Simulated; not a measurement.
Theory: DFT PBE, scalar-relativistic, plane waves, PAW. Cutoff 420 eV, Γ-centred meshes of about 0.25 Å⁻¹ or finer for metals and 0.3 Å⁻¹ for insulators (2π included), Gaussian smearing. No spin polarisation.

Temperature and zero-point effects are left out.

Compare these two cells of Tl2Te2S, each relaxed at this level.

A. Space group P-3m1 (No. 164), trigonal, a = 4.764 Å, c = 10.232 Å. Tl has 3 S at 3.09 Å; Te is surrounded by 3 Te at 2.90 Å; S is surrounded by 6 Tl at 3.09 Å.

B. Space group P6_3/mmc (No. 194), hexagonal, a = 4.729 Å, c = 18.506 Å. Tl is surrounded by 3 S at 3.17 Å, 1 Tl at 3.24 Å and 3 Te at 3.72 Å; around Te lie 3 Te at 2.89 Å and 3 Tl at 3.72 Å; around S lie 6 Tl at 3.17 Å.

Task: Which is lower in energy, and by how much?

Result: A is lower, by 19 meV/atom. A has space group P-3m1 (No. 164), 40.2 Å³/atom and no gap on its mesh; B has space group P6_3/mmc (No. 194), 35.8 Å³/atom and no gap. Counting Te or Tl atoms around S (for each partner element, those within 1.25 times its shortest distance or 1.15 times the sum of covalent radii, where it is the nearest in units of that sum or under 1.3; the shortest distance is added where it is long for a bond), A has S 6 from 3.1 Å and B has S 6 from 3.2 Å. A and B both hold Te–Te nets. Both come from trial cells of a structure search, whose lowest cell (P1, 40.0 Å³/atom) lies 62 meV/atom below the lower of the two.

The k mesh leaves some 4 meV/atom of noise in the energy of each metallic cell. No dispersion correction is applied, so the spacing and binding between layers, chains or molecules are poorly described (P-3m1), and this can change margins and order among such cells. Spin–orbit coupling, which can matter for Te and Tl, is left out. Cells relaxed within their symmetry can be saddle points. Some candidate types were left out of the draw beforehand, so a known form may be missing.

Timing: 3 of the runs behind this (PBE cell relaxation; inputs of 5 to 10 atoms) took 78 s to 9.1 min of wall time each, on one thread of Arm Neoverse V1. Launch command: `dft run input.yaml --threads 1 --pin off --max-ram 2560MiB --backend cpu --events-out ev --progress --plain --runs-dir out`. The hosts were shared, and the program was a development build.
